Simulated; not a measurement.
This guess for YLuN₂ is about to be relaxed.

Space group P6_3/mmc (No. 194). a = 4.665 Å, b = 4.665 Å, c = 9.328 Å, α = 90.00°, β = 90.00°, γ = 120.00°
| atom | site | symmetry | x | y | z |
| --- | --- | --- | --- | --- | --- |
| Y | 2c | -6m2 | 0.3333 | 0.6667 | 0.2500 |
| Lu | 2b | -6m2 | 0.0000 | 0.0000 | 0.2500 |
| N | 4f | 3m. | 0.3333 | 0.6667 | 0.5797 |

Computed with an electronic-structure code, DFT PBE, scalar-relativistic, plane waves, PAW. Cutoff 420 eV, Gaussian smearing, Γ-centred meshes. Cell and atoms relax first on a coarse mesh and then on a finer one. In between, the cell is made exact in the group found at 0.06 Å. In metals the finer mesh still leaves noise of several meV/atom or more. The steps can't lower the symmetry of their start. No spin polarisation.

A guess keeps its type if space group and coordination stay and the shape of the cell changes little (axis ratios within about 15 %, angles within 6°); the volume may change.

Q: Does it keep its structure type, or change into something else?

A: It doesn't keep its type. The symmetry stays P6_3/mmc (No. 194). The volume per atom shrinks by 2.6 %, from 22.0 to 21.4 Å³. The shortest distance goes from 2.69 Å (Y–Lu) to 1.20 Å (N–N). The ratio c/a of the conventional cell changes by a factor of 0.50. Counting neighbours within 15 % of an atom's shortest distance, the start has Lu 3, N 11, Y 5 and the end Lu 2, N 1, Y 2. In detail, at the end Y has 2 N at 2.31 Å and 3 Lu at 3.37 Å; around Lu lie 2 Lu at 2.91 Å, 3 Y at 3.37 Å and 6 N at 3.42 Å; N is surrounded by 1 N at 1.20 Å, 1 Y at 2.31 Å, 3 Lu at 3.42 Å and 4 Y at 3.42–3.51 Å.

```yaml
crystal:
  lattice:
    - [5.83061, 0.00000, 0.00000]
    - [-2.91530, 5.04946, 0.00000]
    - [0.00000, 0.00000, 5.81536]
  atoms:
    - { symbol: Y, position: [0.33333, 0.66667, 0.25000] }
    - { symbol: Y, position: [0.66667, 0.33333, 0.75000] }
    - { symbol: Lu, position: [0.00000, 0.00000, 0.25000] }
    - { symbol: Lu, position: [0.00000, 0.00000, 0.75000] }
    - { symbol: N, position: [0.33333, 0.66667, 0.64701] }
    - { symbol: N, position: [0.66667, 0.33333, 0.14701] }
    - { symbol: N, position: [0.33333, 0.66667, 0.85299] }
    - { symbol: N, position: [0.66667, 0.33333, 0.35299] }
```

The last run used a 6×6×8 mesh (in the run's order of axes) for its 8-atom cell and Gaussian smearing of 0.10 eV. A structure relaxed within its symmetry needn't be a true minimum. Another cell of YLuN2 relaxed alike, in P-6m2, lies 1.63 eV/atom lower, so this cell isn't the stable form at this level.

Wall time of the runs, where recorded: PBE single point (8 atoms), 9.2 s; PBE cell relaxation (4 runs, 4 to 8 atoms), 22 s to 4.5 min each. They ran on one thread of Arm Neoverse V1. Launch command: `dft run input.yaml --threads 1 --pin off --max-ram 2560MiB --backend cpu --events-out ev --progress --plain --runs-dir out`. This isn't a like-for-like benchmark. The hosts were shared, and the program was a development build.
